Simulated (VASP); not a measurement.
Here is a VASP 6.6.1 calculation.

INCAR

```
SYSTEM = MoS2
ALGO     = Normal         ! electronic algorithm
EDIFF    = 1E-7           ! SCF threshold, eV
EDIFFG   = -0.01          ! ionic threshold
ENCUT    = 520            ! plane-wave cutoff, eV
IBRION   = 2              ! ionic algorithm
ISIF     = 2              ! what is computed and relaxed
ISMEAR   = -1             ! smearing method
KPAR     = 4            
LASPH    = .True.         ! aspherical terms in the spheres
LCHARG   = .False.        ! write CHGCAR
LMIXTAU  = .True.       
LREAL    = .False.        ! projectors in reciprocal space
LWAVE    = .False.        ! write WAVECAR
METAGGA  = R2SCAN         ! meta-GGA
NELM     = 80             ! most SCF steps
NSW      = 40             ! ionic steps
PREC     = Accurate       ! precision mode
SIGMA    = 0.05           ! smearing width, eV
```

File KPOINTS:

```
k-points
0
Gamma
  12 12 1
  0 0 0
```

The input POSCAR:

```
MoS2
1.0
    3.1600000000      0.0000000000      0.0000000000
   -1.5800000000      2.7366402760      0.0000000000
    0.0000000000      0.0000000000     20.0000000000
Mo S
1 2
Direct
    0.3333333333      0.6666666667      0.5000000000
    0.6666666667      0.3333333333      0.5782500000
    0.6666666667      0.3333333333      0.4217500000
```

Potentials or basis: VASP PAW PBE potentials, release 64 (Mo_sv, S).

Launch:

```console
$ cat potpaw_PBE.64/Mo_sv/POTCAR potpaw_PBE.64/S/POTCAR > POTCAR
$ mpirun -np 4 vasp_std > vasp.out
```

**Question.** Estimate the band gap on the k mesh.

**Answer.** 1.86 eV, direct.

**Question.** Estimate the energy gained by relaxing.

**Answer.** 0.2 meV/atom.

Forces in eV/Å, atoms in the order of the input:
```
Mo   0.000  0.000  0.000
S    0.000  0.000 -0.006
S    0.000  0.000  0.006
```

Caveat: the PAW data sets were made with another functional, which shifts forces and pressure a little. r2SCAN opens gaps a little over a GGA but as a rule still falls short of measured ones.

Run time: the r2SCAN relaxation behind this (3 atoms in its input) took 3.9 min on 4 MPI ranks of Intel Xeon Platinum 8488C (Sapphire Rapids). The host was shared, so the time is rough.
